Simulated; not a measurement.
Computed with DFT PBE, scalar-relativistic, plane waves, PAW. Settings: cutoff 420 eV, Γ-centred meshes spaced at most about 0.3 Å⁻¹ (2π included), Gaussian smearing. No spin polarisation.

All energies are static (0 K, no zero-point motion).

Compare these two cells of PdPt3Se8, each relaxed at this level.

A.

```
Pd Pt Se
1.0
     7.50099    0.00000    0.00000
    -3.75050    6.49605    0.00000
     0.00000    0.00000    6.28236
Pd Pt Se
1 3 8
Direct
  0.00000 0.00000 0.00000
  0.00000 0.50000 0.00000
  0.50000 0.50000 0.00000
  0.50000 0.00000 0.00000
  0.33333 0.66667 0.79170
  0.33421 0.16710 0.79210
  0.83290 0.66579 0.79210
  0.83290 0.16710 0.79210
  0.16710 0.83290 0.20790
  0.16710 0.33421 0.20790
  0.66579 0.83290 0.20790
  0.66667 0.33333 0.20830
```

B.

```
Pd Pt Se
1.0
     5.75116    0.00000    0.00000
     0.00312    5.91377    0.00000
     0.03738    0.05891    9.33329
Pd Pt Se
1 3 8
Cartesian
  2.8771 2.9569 0.0000
  0.0000 0.0000 0.0000
  2.8943 0.0295 4.6666
  0.0203 2.9863 4.6666
  5.1204 0.7498 5.4137
  3.5291 5.2042 0.7421
  2.2452 2.2657 3.9199
  0.6736 3.7344 8.5847
  0.6712 5.2229 3.9196
  2.2626 0.7685 8.5911
  3.5464 3.7070 5.4134
  5.1181 2.2383 0.7486
```

Problem. Which form is favoured at zero pressure, and by what margin per atom?

Solution. A is lower, by 66 meV/atom. A has Pd and Pt ordered on cadmium iodide sites, space group P-3m1 (No. 164), 25.5 Å³/atom and a gap of 0.48 eV on its mesh; B has space group P-1 (No. 2), 26.5 Å³/atom and a gap of 1.08 eV. Counting Se atoms around Pd and Pt (those within 1.25 times the shortest such distance or 1.15 times the sum of covalent radii, 1.27 where that leaves under three), A has Pd 6, Pt 6 and B has Pd 4, Pt 4. B holds Se–Se pairs (shortest 2.43 Å); in A the shortest Se–Se distance is 3.39 Å. Both come from invented guesses. Shaken at random and relaxed again, A came back.

Weakly bound directions are ill-defined at this level, which has no dispersion term (P-3m1, P-1), and this can change margins and order among such cells. These runs have no spin–orbit coupling, which can matter for Pt. Kohn–Sham gaps at this level usually fall short of measured ones. Cells without such a test can be saddle points.
